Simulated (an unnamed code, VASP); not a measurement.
## SnS2: VASP beside the unnamed code

INCAR

```
PREC = Accurate
ENCUT = 520
EDIFF = 1E-7
ISMEAR = 0
SIGMA = 0.05
LREAL = False
LASPH = True
NELM = 80
ALGO = Normal
ISIF = 2
LWAVE = False
LCHARG = False
GGA = PS
NBANDS = 20
```

The input KPOINTS:

```
regular mesh
0
Gamma
  10 10 10
```

Contents of POSCAR:

```
SnS2
1.0
    0.0000000000      3.1341903057      3.1341903057
    3.1341903057      0.0000000000      3.1341903057
    3.1341903057      3.1341903057      0.0000000000
Sn S
1 2
Direct
    0.0000000000      0.0000000000      0.0000000000
    0.2500000000      0.2500000000      0.2500000000
    0.7500000000      0.7500000000      0.7500000000
```

Input for the unnamed code:

```yaml
crystal:
  lattice:
    - [0.0, 3.1341903057, 3.1341903057]
    - [3.1341903057, 0.0, 3.1341903057]
    - [3.1341903057, 3.1341903057, 0.0]
  atoms:
    - { symbol: Sn, position: [0.0, 0.0, 0.0] }
    - { symbol: S, position: [0.25, 0.25, 0.25] }
    - { symbol: S, position: [0.75, 0.75, 0.75] }
basis:
  ecutwfc: 420
  ecutrho_ratio: 4
kpoints:
  mp_grid: { grid: [10, 10, 10] }
hamiltonian:
  xc: pbesol
scf:
  occupations: { method: gaussian, width: 0.05 }
output:
  forces: true
  stress: true
  eigenvalues: true
```

Alike in both runs: task single point; functional PBEsol; k mesh 10 × 10 × 10; occupations gaussian, width 0.05 eV; no spin polarisation.

|  | VASP | unnamed code |
| --- | --- | --- |
| version | VASP 6.6.1 | unnamed code |
| potentials or method | VASP PAW PBE potentials, release 64 (Sn_d, S) | scalar-relativistic, plane waves, PAW |
| plane-wave cutoff (eV) | 520 | 420 |
| valence electrons in the cell | 26 | 26 |

|  | VASP | unnamed code | unnamed code less VASP |
| --- | --- | --- | --- |
| gap on the k mesh at the Fermi level (eV) | none | none | - |
| pressure (GPa) | 4.7 | 4.7 | -0.02 |

A gap of «none» marks a metal or a gap that the smearing closes.

Caveats: the PAW data sets were made with another functional, which shifts forces and pressure a little (VASP).

Run times:

- unnamed code: 1.6 s of wall time on 4 threads (processor not recorded), started by `dft run input.yaml --threads 4 --pin off --max-ram 4096MiB --backend cpu --events-out ev --progress --plain --runs-dir out`.

Each time is that of a single run on a host shared with other jobs, which can slow it. A time includes anything else that the run computed. The unnamed code was a development build.
